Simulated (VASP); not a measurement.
# ZnSe: transport in the constant relaxation-time approximation

ZnSe, F-43m (no. 216), 2 atoms in the cell. PBEsol, Boltzmann transport, constant relaxation time; PAW potentials Se, Zn (PBE set).

Dense mesh (KPOINTS_ELPH): 35 × 35 × 35.

## Input

INCAR:
```
SYSTEM = ZnSe
PREC = Accurate ; ENCUT = 440
EDIFF = 1E-8 ; LREAL = .False.
LASPH = .True. ; LWAVE = .False.
LCHARG = .False. ; ALGO = Normal
NELM = 100 ; ISMEAR = 0
SIGMA = 0.01 ; EFERMI = MIDGAP
GGA = PS ; ELPH_MODE = TRANSPORT
ELPH_SCATTERING_APPROX = CRTA ; TRANSPORT_RELAXATION_TIME = 1E-14
ELPH_ISMEAR = -24 ; ELPH_SELFEN_TEMPS = 150 300 450 600
ELPH_SELFEN_CARRIER_DEN = -1e21 -1e20 -1e19 1e19 1e20 1e21 ; TRANSPORT_NEDOS = 5001
ELPH_FERMI_NEDOS = 5001 ; KPAR = 4
ELPH_NBANDS = 25
```

KPOINTS:
```
Automatic mesh
0
Gamma
  11 11 11
  0 0 0
```

KPOINTS_ELPH:
```
Automatic mesh
0
Gamma
  35 35 35
  0 0 0
```

POSCAR:
```
ZnSe
1.0
    0.0000000000      2.8338000000      2.8338000000
    2.8338000000      0.0000000000      2.8338000000
    2.8338000000      2.8338000000      0.0000000000
Se Zn
1 1
Direct
    0.7500000000      0.7500000000      0.7500000000
    0.0000000000      0.0000000000      0.0000000000
```

Commands:
```
cat potpaw_PBE.64/Se/POTCAR potpaw_PBE.64/Zn/POTCAR > POTCAR
mpirun -np 4 vasp_std > vasp.out
```

## Result

- Electron mobility at 300 K (cm^2/(V s)): 165
- Hole mobility at 300 K (cm^2/(V s)): 30
- Electrons less holes for that mobility (10^18 cm^-3): 10.00
- Holes less electrons for that mobility (10^18 cm^-3): 10.00
- Seebeck coefficient under electron doping at 300 K (uV/K): -57
- Seebeck coefficient under hole doping at 300 K (uV/K): 373

Transport by carrier density, chemical potential or approximation:

| approximation | T (K) | electrons less holes (cm^-3) | conductivity (S/m) | mobility (cm^2/(V s)) | Seebeck (uV/K) |
|---|---|---|---|---|---|
| CRTA | 300 | -1.00e+21 | 4.13e+05 | 25.8 | 55.6 |
| CRTA | 300 | -1.00e+20 | 4.6e+04 | 28.7 | 186.0 |
| CRTA | 300 | -1.00e+19 | 4.74e+03 | 29.6 | 372.9 |
| CRTA | 300 | 1.00e+19 | 2.64e+04 | 165 | -57.3 |
| CRTA | 300 | 1.00e+20 | 1.48e+05 | 92.4 | -19.9 |
| CRTA | 300 | 1.00e+21 | 7.39e+05 | 46.2 | -31.5 |

Limits: Conductivity, mobility and heat conductivity scale with the typed relaxation time, here the same at all temperatures, so the change of scattering with temperature is missing; mobilities and Seebeck coefficients hold at a net 1e+19 electrons or 1e+19 holes per cm3, the lowest densities typed.

VASP 6.6.1 took 144 s on 4 cores (AMD EPYC 9R45 (Zen 5)), a shared host.
